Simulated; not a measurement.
Stackings of close-packed layers of SnAs (capitals for Sn, lower case for the other element), each relaxed to a stress under 0.05 GPa; energies count from the stacking AcBaCb (R-3m).

The calculation used DFT PBE, scalar-relativistic, plane waves, PAW.

Cutoff 420 eV; k points 12×12×2 on the computed 12-atom cell (Γ-centred); Gaussian smearing, width 0.10 eV; no spin polarisation.

Start (AcBaCbAbCaBc):

```
CELL_PARAMETERS angstrom
4.10032 0.00000 0.00000
-2.05016 3.55098 0.00000
0.00000 0.00000 20.13891
ATOMIC_POSITIONS crystal
Sn 0.00000 0.00000 0.00000
As 0.66667 0.33333 0.08333
Sn 0.33333 0.66667 0.16667
As 0.00000 0.00000 0.25000
Sn 0.66667 0.33333 0.33333
As 0.33333 0.66667 0.41667
Sn 0.00000 0.00000 0.50000
As 0.33333 0.66667 0.58333
Sn 0.66667 0.33333 0.66667
As 0.00000 0.00000 0.75000
Sn 0.33333 0.66667 0.83333
As 0.66667 0.33333 0.91667
```

**Question.** Give the relaxed structure and its energy.

**Answer.** The free energy falls by 13 meV/atom.

| Quantity | Value |
| --- | --- |
| excess energy (meV/atom) | 40.5 |
| spacing of like layers (Å) | 3.461 |
| a (Å) | 4.049 |
| gap on the mesh (eV) | 0 |

Relaxed structure:
```
CELL_PARAMETERS angstrom
4.04915 0.00000 0.00000
-2.02457 3.50667 0.00000
0.00000 0.00000 20.76316
ATOMIC_POSITIONS crystal
Sn 0.00000 0.00000 0.00000
As 0.66667 0.33333 0.08771
Sn 0.33333 0.66667 0.16750
As 0.00000 0.00000 0.25000
Sn 0.66667 0.33333 0.33250
As 0.33333 0.66667 0.41229
Sn 0.00000 0.00000 0.50000
As 0.33333 0.66667 0.58771
Sn 0.66667 0.33333 0.66750
As 0.00000 0.00000 0.75000
Sn 0.33333 0.66667 0.83250
As 0.66667 0.33333 0.91229
```

Small energy differences in metals hang on the k mesh (about 10 mJ/m² or 1 to 2 meV/atom on the mesh of the relaxation).

The run took 2.4 min on 1 thread of AMD EPYC 9R45 (Zen 5), on a shared host, peak memory 1.2 GiB.